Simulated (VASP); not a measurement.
# Al2GaN3 (P1) in VASP: relaxation of cell and atoms with PBE

Aim: the relaxation of cell and atoms of Al2GaN3 with PBE.

All numbers are computed with VASP 6.6.1; they aren't measurements. Logs are shortened: lines on timing, memory, paths and dates and some standing lists are left out, and cuts for length are marked.

## Step 1: The structure

The typed cell holds 12 atoms: a = 3.081 Å, b = 3.122 Å, c = 14.973 Å, α = 87.71°, β = 90.82°, γ = 118.64°.

The cell was built by a generator and needn't be a form met in nature.

## Step 2: Relaxation of cell and atoms, PBE

File INCAR:

```
SYSTEM = Al2GaN3
PREC = Normal ; ENCUT = 520
EDIFF = 1E-5 ; ISMEAR = 0
SIGMA = 0.05 ; LREAL = Auto
LASPH = .TRUE. ; NELM = 80
ALGO = Fast ; ISIF = 3
LWAVE = .FALSE. ; LCHARG = .FALSE.
GGA = PE ; IBRION = 2
NSW = 110 ; EDIFFG = -0.03
ISYM = 0 ; KPAR = 2
```

File KPOINTS:

```
regular mesh
0
G
  6 6 2
  0 0 0
```

File POSCAR:

```
Al2GaN3
1.0
    3.0811138500      0.0254690700     -0.0222123000
   -1.5185000600      2.7266467600      0.0619583100
   -0.1076804300      0.2846570700     14.9702702000
Al Ga N
4 2 6
Direct
    0.6241362800      0.3062759700      0.1625873400
    0.5995480800      0.3196172300      0.8267490900
    0.3340914700      0.6115927100      0.6736503300
    0.3579820900      0.6911142900      0.3361167300
    0.3560445300      0.6618296600      0.0046213300
    0.6847888600      0.3646161700      0.5090450700
    0.2502802500      0.6209329400      0.1296759600
    0.3259204500      0.6704372900      0.7852753700
    0.7022407600      0.3308763300      0.9596698800
    0.6955252500      0.3051473200      0.6375815300
    0.6670758300      0.3454859200      0.2897921600
    0.2925226700      0.6408030100      0.4617654500
```

Potentials or basis: VASP PAW PBE potentials, release 64 (Al, Ga_d, N).

Started as:

```console
$ cat potpaw_PBE.64/Al/POTCAR potpaw_PBE.64/Ga_d/POTCAR potpaw_PBE.64/N/POTCAR > POTCAR
$ mpirun -np 2 vasp_std > vasp.out
```

OUTCAR:

```text
SYSTEM = Al2GaN3
   PREC = Normal
   ENCUT = 520
   EDIFF = 1E-5
   ISMEAR = 0
   LREAL = Auto
   LASPH = .TRUE.
   NELM = 80
   ISIF = 3
   GGA = PE
   IBRION = 2
   NSW = 110
   EDIFFG = -0.03
   ISYM = 0

 ion  position               nearest neighbor table
   1  0.624  0.306  0.163-   7 1.76   7 1.89  11 1.91   7 1.96   5 2.85   5 3.01   4 3.04   5 3.07
                             4 3.18   4 3.28
   2  0.600  0.320  0.827-   8 1.76   8 1.91   9 2.01   8 2.06   3 2.69   3 3.04   3 3.07   5 3.14

   3  0.334  0.612  0.674-   8 1.69  10 1.81  10 1.88  10 1.96   2 2.69   6 2.98   6 3.03   2 3.04
                             2 3.07
   4  0.358  0.691  0.336-  12 1.89  11 1.90  11 1.90  11 2.00   1 3.04   6 3.08   1 3.18   1 3.28

   5  0.356  0.662  0.005-   7 1.89   9 1.90   9 1.93   9 1.95   1 2.85   1 3.01   1 3.07   2 3.14

   6  0.685  0.365  0.509-  12 1.79  12 1.91  10 1.93  12 2.13   3 2.98   3 3.03   4 3.08
   7  0.250  0.621  0.130-   1 1.76   1 1.89   5 1.89   1 1.96
   8  0.326  0.670  0.785-   3 1.69   2 1.76   2 1.91   2 2.06
   9  0.702  0.331  0.960-   5 1.90   5 1.93   5 1.95   2 2.01
  10  0.696  0.305  0.638-   3 1.81   3 1.88   6 1.93   3 1.96
  11  0.667  0.345  0.290-   4 1.90   4 1.90   1 1.91   4 2.00
  12  0.293  0.641  0.462-   6 1.79   4 1.89   6 1.91   6 2.13

IMPORTANT INFORMATION: All symmetrisations will be switched off!
NOSYMM: (Re-)initialisation of all symmetry stuff for point group C_1.

----------------------------------------------------------------------------------------

                                     Primitive cell

  volume of cell :     126.2944

  direct lattice vectors                    reciprocal lattice vectors
     3.081113850  0.025469070 -0.022212300     0.323062602  0.179942120 -0.001097794
    -1.518500060  2.726646760  0.061958310    -0.003069033  0.365199962 -0.006966289
    -0.107680430  0.284657070 14.970270200     0.000492050 -0.001244483  0.066826264

  length of vectors
     3.081299177  3.121583543 14.973363503     0.369796993  0.365279291  0.066839662

  position of ions in fractional coordinates (direct lattice)
     0.624136280  0.306275970  0.162587340
     0.599548080  0.319617230  0.826749090
     0.334091470  0.611592710  0.673650330
     0.357982090  0.691114290  0.336116730
     0.356044530  0.661829660  0.004621330
     0.684788860  0.364616170  0.509045070
     0.250280250  0.620932940  0.129675960
     0.325920450  0.670437290  0.785275370
     0.702240760  0.330876330  0.959669880
     0.695525250  0.305147320  0.637581530
     0.667075830  0.345485920  0.289792160
     0.292522670  0.640803010  0.461765450

  ion indices of the primitive-cell ions
   primitive index   ion index
                 1           1
                 2           2
                 3           3
                 4           4
                 5           5
                 6           6
                 7           7
                 8           8
                 9           9
                10          10
                11          11
                12          12

----------------------------------------------------------------------------------------

 KPOINTS: regular mesh

Automatic generation of k-mesh.
 Grid dimensions read from file:
 generate k-points for:    6    6    2

 Generating k-lattice:

  Cartesian coordinates                     Fractional coordinates (reciprocal lattice)
     0.053843767  0.029990353 -0.000182966     0.166666667 -0.000000000 -0.000000000
    -0.000511506  0.060866660 -0.001161048     0.000000000  0.166666667  0.000000000
     0.000246025 -0.000622241  0.033413132     0.000000000  0.000000000  0.500000000

  Length of vectors
     0.061632832  0.060879882  0.033419831

  Shift w.r.t. Gamma in fractional coordinates (k-lattice)
     0.000000000  0.000000000  0.000000000

 Subroutine IBZKPT returns following result:
 ===========================================

 Found     40 irreducible k-points:

 Following reciprocal coordinates:
            Coordinates               Weight
  0.000000  0.000000  0.000000      1.000000
  0.166667 -0.000000  0.000000      2.000000
  0.333333 -0.000000 -0.000000      2.000000
  0.500000 -0.000000 -0.000000      1.000000
  0.000000  0.166667 -0.000000      2.000000
  0.166667  0.166667  0.000000      2.000000
[... 16 lines left out ...]
  0.333333 -0.000000  0.500000      2.000000
  0.500000  0.000000  0.500000      1.000000
 [... further k-points ...]
   k-points           NKPTS =     40   k-points in BZ     NKDIM =     40   number of bands    NBANDS=     41
   number of dos      NEDOS =    301   number of ions     NIONS =     12
   total plane-waves  NPLWV =  27216
   dimension x,y,z NGX =    18 NGY =   18 NGZ =   84
   dimension x,y,z NGXF=    36 NGYF=   36 NGZF=  168
   ions per type =               4   2   6
   NGX,Y,Z   is equivalent  to a cutoff of   9.71,  9.59,  9.33 a.u.
   NGXF,Y,Z  is equivalent  to a cutoff of  19.42, 19.17, 18.65 a.u.
 SYSTEM =  Al2GaN3
   PREC   = normal    normal or accurate (medium, high low for compatibility)
   ISTART =      0    job   : 0-new  1-cont  2-samecut
   ICHARG =      2    charge: 1-file 2-atom 10-const
   ISPIN  =      1    spin polarized calculation?
   LNONCOLLINEAR =      F non collinear calculations
   LSORBIT =      F    spin-orbit coupling
   LASPH  =      T    aspherical Exc in radial PAW
   ENCUT  =  520.0 eV  38.22 Ry    6.18 a.u.   5.73  5.80 27.84*2*pi/ulx,y,z
   NELM   =     80;   NELMIN=  2; NELMDL= -5     # of ELM steps
   EDIFF  = 0.1E-04   stopping-criterion for ELM
   LREAL  =      T    real-space projection
   EDIFFG = -.3E-01   stopping-criterion for IOM
   NSW    =    110    number of steps for IOM
   IBRION =      2    ionic relax: 0-MD 1-quasi-New 2-CG
   NFREE  =      1    steps in history (QN), initial steepest desc. (CG)
   ISIF   =      3    stress and relaxation
   ISYM   =      0    0-nonsym 1-usesym 2-fastsym
   POTIM  = 0.5000    time-step for ionic-motion
   TEBEG  =    0.0;   TEEND  =   0.0 temperature during run
   PSTRESS=    0.0 pullay stress
   NELECT =      68.0000    total number of electrons
   NUPDOWN=      -1.0000    fix difference up-down
   EMIN   =  10.00;   EMAX   =-10.00  energy-range for DOS
   EFERMI =   0.00;   METHOD = LEGACY
   ISMEAR =     0;   SIGMA  =   0.05  broadening in eV -4-tet -1-fermi 0-gaus
   EFERMI_NEDOS =   21; number of points for ismear=-14 and -15
   IALGO  =     68    algorithm
   IMIX   =      4    mixing-type and parameters
     AMIX     =   0.40;   BMIX     =  1.00
     AMIX_MAG =   1.60;   BMIX_MAG =  1.00
  volume/ion in A,a.u.               =      10.52        71.02
  Fermi-wavevector in a.u.,A,eV,Ry     =   1.331833  2.516799 24.133728  1.773779
  Thomas-Fermi vector in A             =   2.460814
   LORBIT       =      0    0 simple, 1 ext, 2 COOP (PROOUT), +10 PAW based schemes
   GGA     = PE    functional components
   LHFCALC =     F    Hartree Fock is set to
   AEXX    =    0.0000 exact exchange contribution
   IVDW    =     0    specifies the selected vdW correction
   LEPSILON=     F    determine dielectric tensor
   LRPA    =     F    only Hartree local field effects (RPA)
 conjugate gradient relaxation of ions
 non-spin polarized calculation
 RMM-DIIS sequential band-by-band and
 Gauss-broadening in eV      SIGMA  =   0.05
  energy-cutoff  :      520.00
  volume of cell :      126.29
 maximum number of plane-waves:      3428
   NGX = 11   NGY = 11   NGZ = 55

--------------------------------------- Ionic step        1  -------------------------------------------

 number of electron      68.0000022 magnetization

 Free energy of the ion-electron system (eV)
  ---------------------------------------------------
  ext. energy  EPLUGINS =         0.00000000
  ---------------------------------------------------
  free energy    TOTEN  =       -81.83406745 eV

  energy without entropy =      -81.83406745  energy(sigma->0) =      -81.83406745

------------------------ aborting loop because EDIFF is reached ----------------------------------------

  FORCE on cell =-STRESS in cart. coord.  units (eV):
  Direction    XX          YY          ZZ          XY          YZ          ZX
  --------------------------------------------------------------------------------------
  -------------------------------------------------------------------------------------
  Total       13.8268312      2.2379280     14.3896653      0.4257314     -4.2156281      0.2564071
  in kB      175.4078813     28.3904680    182.5480237      5.4008496    -53.4796712      3.2527930
  external PRESSURE =     128.7821243 kB  Pullay stress =       0.0000000 kB
[... 119 lines left out ...]
  FREE ENERGIE OF THE ION-ELECTRON SYSTEM (eV)
  ---------------------------------------------------
  free  energy   TOTEN  =       -83.2316464836 eV

  energy  without entropy=      -83.2316464836  energy(sigma->0) =      -83.23164648

[... ionic steps 4 to 19 ...]

--------------------------------------- Ionic step       20  -------------------------------------------

 number of electron      67.9999964 magnetization

------------------------ aborting loop because EDIFF is reached ----------------------------------------

  FORCE on cell =-STRESS in cart. coord.  units (eV):
  Direction    XX          YY          ZZ          XY          YZ          ZX
  --------------------------------------------------------------------------------------
  -------------------------------------------------------------------------------------
  Total        0.0548994     -0.1275354      0.0378172      0.0194937     -0.0369848      0.0314266
  in kB        0.6659783     -1.5471166      0.4587552      0.2364761     -0.4486585      0.3812323
  external PRESSURE =      -0.1407943 kB  Pullay stress =       0.0000000 kB
[... 77 lines left out ...]
  energy  without entropy=      -83.7733665901  energy(sigma->0) =      -83.77336659

--------------------------------------- Ionic step       22  -------------------------------------------

 number of electron      67.9999968 magnetization

 Free energy of the ion-electron system (eV)
  ---------------------------------------------------
  ext. energy  EPLUGINS =         0.00000000
  ---------------------------------------------------
  free energy    TOTEN  =       -83.77379283 eV

  energy without entropy =      -83.77379283  energy(sigma->0) =      -83.77379283

 E-fermi :   6.0043     XC(G=0): -11.0784

 val. band max:        5.7436139582   @ k =   0.0000   0.0000   0.0000
 cond. band min:       8.7752748542   @ k =   0.0000   0.0000   0.0000
 fundamental gap:      3.0316608960
 Fermi energy:         6.0043333235

 k-point     1 :       0.0000    0.0000    0.0000
  band No.  band energies     occupation
      1      -9.6958      2.00000
      2      -9.4567      2.00000
      3      -9.2281      2.00000
      4      -8.8626      2.00000
      5      -8.1965      2.00000
      6      -8.1708      2.00000
[... 1045 lines left out ...]
     40      11.3252      0.00000
     41      13.2486      0.00000

 [... further k-points ...]
[... 5 lines left out ...]
  --------------------------------------------------------------------------------------
  -------------------------------------------------------------------------------------
  Total        0.0166178     -0.1113251     -0.0138749      0.0136491     -0.0095402      0.0099767
  in kB        0.2015554     -1.3502487     -0.1682866      0.1655478     -0.1157119      0.1210064
  external PRESSURE =      -0.4389933 kB  Pullay stress =       0.0000000 kB
[... 27 lines left out ...]
  FREE ENERGIE OF THE ION-ELECTRON SYSTEM (eV)
  ---------------------------------------------------
  free  energy   TOTEN  =       -83.7737928261 eV

  energy  without entropy=      -83.7737928261  energy(sigma->0) =      -83.77379283

 reached required accuracy - stopping structural energy minimisation
```

Run time: 6.6 min. Hardware: 2 MPI ranks of Intel Xeon 6975P-C (Granite Rapids), shared host; peak memory 0.26 GiB.

What came out:

| Quantity | Value |
| --- | --- |
| Free energy | -83.7738 eV |
| Relaxed volume | 11.01 Å³/atom |
| Relaxed cell | a = 3.156 Å, b = 3.158 Å, c = 15.304 Å, α = 89.96°, β = 90.02°, γ = 120.00° |
| Space group after relaxing (to 0.05 Å) | P6_3mc (No. 186) |
| Energy gained by relaxing | 161.6 meV/atom |
| Ionic steps | 22 |
| Pressure after relaxing | 0.0 GPa |
| Largest force after relaxing | 0.027 eV/Å |
| Band gap on the k mesh | 3.03 eV, direct |

Forces on the atoms (eV/Å):
```
Al   0.017 -0.016  0.000
Al  -0.024  0.000 -0.005
Al  -0.015  0.005 -0.004
Al   0.012  0.002  0.000
Ga   0.005  0.002  0.001
Ga   0.007 -0.002 -0.008
N    0.009  0.000  0.000
N   -0.009  0.025 -0.007
N    0.005  0.003  0.010
N   -0.010 -0.001  0.015
N    0.010 -0.013 -0.011
N   -0.008 -0.004  0.007
```

The path:
| step | energy change (eV) | largest force (eV/Å) | pressure (GPa) | volume (Å³) |
| --- | --- | --- | --- | --- |
| 1 | 0.0000 | 5.0682 | 12.88 | 126.29 |
| 2 | -0.4855 | 3.5140 | -10.31 | 142.26 |
| 3 | -1.3976 | 1.8630 | -2.56 | 134.06 |
| 4 | -1.7252 | 0.9095 | -1.34 | 133.05 |
| 5 | -1.7275 | 0.8233 | -1.49 | 133.13 |
| 6 | -1.8198 | 0.4612 | 1.21 | 131.22 |
| 7 | -1.8204 | 0.4494 | 1.47 | 131.06 |
| 8 | -1.8732 | 0.3900 | 0.28 | 131.88 |
| 9 | -1.8809 | 0.4574 | -0.33 | 132.33 |
| 10 | -1.9182 | 0.2445 | -0.52 | 132.46 |
| 11 | -1.9216 | 0.2742 | -0.56 | 132.50 |
| 12 | -1.9324 | 0.2097 | 0.44 | 131.77 |
| 13 | -1.9331 | 0.1750 | 0.22 | 131.91 |
| 14 | -1.9359 | 0.1396 | 0.12 | 132.00 |
| 15 | -1.9360 | 0.0690 | 0.11 | 131.99 |
| 16 | -1.9372 | 0.0579 | -0.10 | 132.16 |
| 17 | -1.9373 | 0.0592 | -0.22 | 132.18 |
| 18 | -1.9382 | 0.0557 | 0.05 | 132.03 |
| 19 | -1.9384 | 0.0632 | 0.16 | 131.97 |
| 20 | -1.9393 | 0.0460 | -0.01 | 132.07 |
| 21 | -1.9393 | 0.0471 | -0.03 | 132.08 |
| 22 | -1.9397 | 0.0272 | -0.04 | 132.10 |

Final structure:
```xyz
12
Lattice="3.1564 -0.0006 -0.0008 -1.5783 2.7350 0.0017 -0.0016 0.0025 15.3036" Properties=species:S:1:pos:R:3 pbc="T T T"
Al    1.5498    0.8871    2.5957
Al    1.5778    0.8762   12.7471
Al    0.0015    1.7899   10.2485
Al   -0.0234    1.8017    5.0965
Ga   -0.0143    1.7901    0.0288
Ga    1.5698    0.8846    7.6809
N    -0.0276    1.7986    2.0158
N    -0.0002    1.7871   12.1590
N     1.5629    0.8800   14.6558
N     1.5788    0.8786    9.6667
N     1.5535    0.8900    4.5067
N    -0.0094    1.7979    7.0056
```
